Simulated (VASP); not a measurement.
Here is a VASP 6.6.1 calculation.

File INCAR:

```
SYSTEM = MoS2
ALGO     = Fast           ! electronic algorithm
EDIFF    = 1E-6           ! SCF threshold, eV
ENCUT    = 520            ! plane-wave cutoff, eV
GGA      = PE             ! functional
ISIF     = 2              ! what is computed and relaxed
ISMEAR   = 0              ! smearing method
IVDW     = 12             ! dispersion correction
LASPH    = .True.         ! aspherical terms in the spheres
LCHARG   = .False.        ! write CHGCAR
LREAL    = .False.        ! projectors in reciprocal space
LWAVE    = .False.        ! write WAVECAR
NBANDS   = 35             ! bands
NELM     = 100            ! most SCF steps
PREC     = Accurate       ! precision mode
SIGMA    = 0.01           ! smearing width, eV
```

Contents of KPOINTS:

```
k-points
0
Gamma
  12 12 1
  0 0 0
```

File POSCAR:

```
MoS2
1.0
    3.1516452553      0.0000000000      0.0000000000
   -1.5758226276      2.7294048548      0.0000000000
    0.0000000000      0.0000000000     24.3200000000
S Mo
4 2
Direct
    0.3333333333      0.6666666667      0.3109390820
    0.3333333333      0.6666666667      0.4397916254
    0.6666666667      0.3333333333      0.5622642957
    0.6666666667      0.3333333333      0.6911168391
    0.6666666667      0.3333333333      0.3753983781
    0.3333333333      0.6666666667      0.6266575430
```

Potentials or basis: VASP PAW PBE potentials, release 64 (S, Mo_sv).

Launch:

```sh
$ cat potpaw_PBE.64/S/POTCAR potpaw_PBE.64/Mo_sv/POTCAR > POTCAR
$ mpirun -np 1 vasp_std > vasp.out
```

(1) Predict the largest force.

(2) What does it give for the dispersion energy per atom?

Results:

(1) 0.012 eV/Å.

(2) -0.374 eV.

Timing: the PBE+D3(BJ) single point behind this (6 atoms in its input) needed 3.2 min of wall time on one MPI rank of Intel Xeon Platinum 8488C (Sapphire Rapids). The host was shared with other jobs, which can slow a run.
